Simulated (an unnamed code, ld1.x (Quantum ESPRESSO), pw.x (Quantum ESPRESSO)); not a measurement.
# N (Z = 7): does the ultrasoft potential hold in the solid?

ld1.x (Quantum ESPRESSO) 7.5 input, shortened:

```
&input
   title='N', zed=7., rel=1, dft='PBESOL', iswitch=3,
   config='[He] 2s1.75 2p3.25'
 /
 &inputp
   pseudotype=3, tm=.true., lloc=-1, rcloc=1.10,
   nlcc=.true., new_core_ps=.true., rcore=1.05,
   which_augfun='PSQ', rmatch_augfun_nc=.true.
 /
4
2S  1  0   1.75   0.00  0.75  1.05  0.0
2S  1  0   0.00   0.20  0.75  1.05  0.0
2P  2  1   3.25   0.00  1.70  2.05  0.0
2P  2  1   0.00   4.80  1.70  2.05  0.0
 &test
   configts(1)='2s1.75 2p3.25'
 /
```

Atomic tests: cutoffs needed: 15 Ry and 30 Ry (the cutoffs (Ry, on a coarse ladder) from which the occupation-weighted sum of valence levels, in a spherical-Bessel basis at the reference potential, stays within 10 and 1 mRy of its value at 400 Ry); ghost test: no extra level below or beside the all-electron valence levels (s, p, d, f tested) (spherical-Bessel basis up to 400 Ry, 20 bohr box); largest excitation error: +716 meV (all-electron minus pseudo) for 2s1 2p0, out of 7 test configurations.

Crystal test: diamond N in pw.x 7.5, no spin, 11³ k-points, Fermi–Dirac smearing 0.01 Ry, cutoffs 40/520 Ry. The reference is all-electron LAPW (unnamed code) with the same functional, mesh and smearing; V0 and B0 come from Birch–Murnaghan fits to the pressures at five volumes. Errors are pseudo minus all-electron; Δ is the rms difference of the E(V) curves that follow from these fits, minima aligned, over ±6 % about the mean V0. Mesh and smearing are coarse, so the numbers serve the comparison and aren't converged zero-temperature values; the lattice is a test structure that the element need not adopt. Spin polarisation is left out.

All-electron: a0 = 4.126 Å (V0 = 8.78 Å³/atom), B0 = 167.2 GPa.

Problem. How far does the potential miss the all-electron equation of state?

Solution. mean pressure error (GPa): -0.83; a0 (Å): 4.119; a0 error (%): -0.17; B0 error (%): +1.3; Δ (meV/atom): 1.6. The largest radius (2.05 bohr) exceeds half the bond length (1.69 bohr), so the spheres overlap, which is one possible source of error among others.

```json
{"V (Å³/atom)": "8.396", "P all-electron (GPa)": "8.01", "P pseudo (GPa)": "7.16"}
{"V (Å³/atom)": "8.617", "P all-electron (GPa)": "3.20", "P pseudo (GPa)": "2.33"}
{"V (Å³/atom)": "8.838", "P all-electron (GPa)": "-1.12", "P pseudo (GPa)": "-1.96"}
{"V (Å³/atom)": "9.059", "P all-electron (GPa)": "-4.99", "P pseudo (GPa)": "-5.79"}
{"V (Å³/atom)": "9.280", "P all-electron (GPa)": "-8.47", "P pseudo (GPa)": "-9.27"}
```

Problem. At the middle volume, how do free energy and pressure move when the wave cutoff is lowered (ecutrho held at 520 Ry)?

Solution.

```tsv
cutoff (Ry)	shift of F (meV/atom)	shift of P (GPa)
18	+57.2	-2.60
24	+18.7	-0.43
32	+2.8	-0.12
```

The run at the middle volume (56 k-points, 9 iterations) took about 10 s on one core of a shared host (Intel(R) Xeon(R) Platinum 8488C, 192 threads, 1488 GiB, load 129).
